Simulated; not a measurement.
Computed with an electronic-structure code, DFT PBE, scalar-relativistic, plane waves, PAW. All cells share a 420 eV cutoff and Γ-centred k meshes spaced at most about 0.3 Å⁻¹ (about 0.25 or finer for metals, 2π included). No spin polarisation.

Temperature and zero-point effects are left out. All are two-dimensional sheets, periodic along a and b, with vacuum along c.

Question: Which of these relaxed structures of GeBr₂ is the lowest in energy?
A.

```xyz
6
Lattice="4.0655 0.0000 0.0000 0.0000 7.0465 0.0000 0.0000 0.0000 30.2171" Properties=species:S:1:pos:R:3 pbc="T T F"
Ge    0.0000    0.0000    8.0000
Ge    2.0328    3.5232    8.0000
Br    2.0328    1.1748    6.3913
Br    0.0001    2.3485    9.6087
Br    2.0327    5.8717    9.6087
Br    4.0654    4.6980    6.3913
```

B.

```xyz
3
Lattice="5.3038 0.0000 0.0000 -2.6519 4.5932 0.0000 0.0000 0.0000 23.8000" Properties=species:S:1:pos:R:3 pbc="T T F"
Ge    0.0000    0.0000    7.0000
Br    0.0000    3.0622    7.0000
Br    2.6519    1.5311    7.0000
```

Answer: A. The other, B, lies 0.73 eV/atom higher. Forms: A p-3m1; B p6/mmm. Counting Br atoms around Ge (those within 1.25 times the shortest such distance or 1.15 times the sum of covalent radii; the shortest distance is added where it is long for a bond): A has Ge 6 from 2.8 Å; B has Ge 6 from 3.1 Å. Both come from invented guesses.

Cells relaxed within their symmetry can be saddle points. Some types were kept out of the candidates beforehand, so the set may lack a known form.
